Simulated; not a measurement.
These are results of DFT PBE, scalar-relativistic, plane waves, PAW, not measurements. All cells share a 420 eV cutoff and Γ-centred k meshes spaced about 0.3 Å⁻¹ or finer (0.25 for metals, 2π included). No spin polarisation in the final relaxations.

All energies are static (0 K, no zero-point motion). All come from trial cells, and lower structures may exist.

Question: These unrelaxed guesses for Sb3Se2 are each relaxed within their symmetry. Order them by the energy at which they end, lowest first.
A.

```cif
data_structure
_symmetry_space_group_name_H-M 'R-3m:H'
_symmetry_Int_Tables_number 166
_cell_length_a 4.1000
_cell_length_b 4.1000
_cell_length_c 57.6000
_cell_angle_alpha 90.000
_cell_angle_beta 90.000
_cell_angle_gamma 120.000
_cell_volume 838.53
loop_
_atom_site_label
_atom_site_type_symbol
_atom_site_symmetry_multiplicity
_atom_site_Wyckoff_symbol
_atom_site_fract_x
_atom_site_fract_y
_atom_site_fract_z
_atom_site_occupancy
Sb1 Sb 6 c 0.66667 0.33333 0.08163 1
Sb2 Sb 6 c 0.33333 0.66667 0.11627 1
Sb3 Sb 6 c 0.33333 0.66667 0.01387 1
Se1 Se 6 c 0.00000 0.00000 0.05380 1
Se2 Se 6 c 0.00000 0.00000 0.14410 1
```

B.

```cif
data_structure
_symmetry_space_group_name_H-M 'C2/m'
_symmetry_Int_Tables_number 12
_cell_length_a 7.0661
_cell_length_b 4.0820
_cell_length_c 10.1239
_cell_angle_alpha 90.000
_cell_angle_beta 90.165
_cell_angle_gamma 90.000
_cell_volume 292.01
loop_
_atom_site_label
_atom_site_type_symbol
_atom_site_symmetry_multiplicity
_atom_site_Wyckoff_symbol
_atom_site_fract_x
_atom_site_fract_y
_atom_site_fract_z
_atom_site_occupancy
Sb1 Sb 2 c 0.00000 0.00000 0.50000 1
Sb2 Sb 4 i 0.66820 0.00000 0.82365 1
Se1 Se 4 i 0.66685 0.00000 0.31037 1
```

C.

```cif
data_structure
_symmetry_space_group_name_H-M 'R-3m:H'
_symmetry_Int_Tables_number 166
_cell_length_a 4.1000
_cell_length_b 4.1000
_cell_length_c 28.8000
_cell_angle_alpha 90.000
_cell_angle_beta 90.000
_cell_angle_gamma 120.000
_cell_volume 419.27
loop_
_atom_site_label
_atom_site_type_symbol
_atom_site_symmetry_multiplicity
_atom_site_Wyckoff_symbol
_atom_site_fract_x
_atom_site_fract_y
_atom_site_fract_z
_atom_site_occupancy
Sb1 Sb 6 c 0.66667 0.33333 0.12333 1
Sb2 Sb 3 a 0.00000 0.00000 0.00000 1
Se1 Se 6 c 0.33333 0.66667 0.06667 1
```

D.

```cif
data_structure
_symmetry_space_group_name_H-M 'R-3m:H'
_symmetry_Int_Tables_number 166
_cell_length_a 4.1000
_cell_length_b 4.1000
_cell_length_c 28.8000
_cell_angle_alpha 90.000
_cell_angle_beta 90.000
_cell_angle_gamma 120.000
_cell_volume 419.27
loop_
_atom_site_label
_atom_site_type_symbol
_atom_site_symmetry_multiplicity
_atom_site_Wyckoff_symbol
_atom_site_fract_x
_atom_site_fract_y
_atom_site_fract_z
_atom_site_occupancy
Sb1 Sb 6 c 0.33333 0.66667 0.06667 1
Sb2 Sb 3 a 0.00000 0.00000 0.00000 1
Se1 Se 6 c 0.66667 0.33333 0.12333 1
```

Answer: C (ends in R-3m, anti-tetradymite type, 0 meV/atom), B (ends in P-3m1, 25 meV/atom), D (ends in R-3m, 100 meV/atom), A (ends in R-3m, 133 meV/atom).

Spin–orbit coupling, which can matter for Sb, is left out. In R-3m at 28.6 Å³/atom, P-3m1, R-3m at 27.6 Å³/atom an odd number of electrons in the primitive cell allows no gap without spin; a larger cell or a magnetic state could open one. Cells relaxed within their symmetry can be saddle points. Some candidate types were left out of the draw beforehand, so a known form may be missing.

Time and hardware: 8 of the runs behind this (PBE cell relaxation; inputs of 5 to 10 atoms) needed 17 s to 14 min of wall time each (median 2 min), on one thread of Intel Xeon 6975P-C (Granite Rapids). Launch command: `dft run input.yaml --threads 1 --pin off --max-ram 2560MiB --backend cpu --events-out ev --progress --plain --runs-dir out`. The hosts were shared, and the program was a development build.
